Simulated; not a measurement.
Level of theory: DFT PBE, scalar-relativistic, plane waves, PAW. All cells share a 420 eV cutoff and Γ-centred k meshes spaced at most about 0.3 Å⁻¹ (about 0.25 or finer for metals, 2π included). No spin polarisation.

These are static total energies at zero pressure.

Two forms of GaAsSe₃ were relaxed alike.

A. Space group I4mm (No. 107), tetragonal, a = 4.676 Å, c = 12.824 Å. Around Ga lie 8 Se at 3.34–3.49 Å and 1 As at 3.60 Å; As has 1 Se at 2.32 Å, 4 Se at 2.54 Å and 1 Ga at 3.60 Å; Se on a site of symmetry 2mm has 2 As at 2.54 Å, 4 Se at 3.31 Å and 2 Ga at 3.49 Å; Se on a site of symmetry 4mm has 1 As at 2.32 Å and 4 Ga at 3.34 Å.

B. Space group P-6m2 (No. 187), hexagonal, a = 4.171 Å, c = 8.243 Å. Ga has 3 Se at 2.41 Å and 6 Se at 3.54 Å; around As lie 6 Se at 2.85 Å; Se on a site of symmetry 3m has 3 As at 2.85 Å, 1 Se at 3.06 Å, 3 Ga at 3.54 Å and 3 Se at 3.54 Å; Se on a site of symmetry -6m2 is surrounded by 3 Ga at 2.41 Å and 6 Se at 3.54 Å.

Question: Which is lower in energy, and by how much?

Answer: B is lower, by 9 meV/atom. A has space group I4mm (No. 107), 28.0 Å³/atom and no gap on its mesh; B has space group P-6m2 (No. 187), 24.8 Å³/atom and no gap. Counting As or Se atoms around Ga (for each partner element, those within 1.25 times its shortest distance or 1.15 times the sum of covalent radii, where it is the nearest in units of that sum or under 1.3; the shortest distance is added where it exceeds 1.18 times the sum of covalent radii), A has Ga 8 from 3.3 Å and B has Ga 3. Even the lower one lies +0.15 eV/atom against the reference forms of the elements (uncorrected), so neither is stable at this level. Both come from invented guesses. The lowest form computed isn't among them: it has space group P6_3/mmc (No. 194), 24.9 Å³/atom and lies 272 meV/atom below the best shown.

The k mesh leaves some 4 meV/atom of noise in the energy of each metallic cell. No dispersion correction is applied, so the spacing and binding between layers, chains or molecules are poorly described (I4mm, P-6m2), and this can change margins and order among such cells. The zero gap of I4mm may come from the functional, which often closes small gaps. Cells relaxed within their symmetry can be saddle points. Some structure types and database cells were kept out of the candidates from the start, so a known form may be missing.
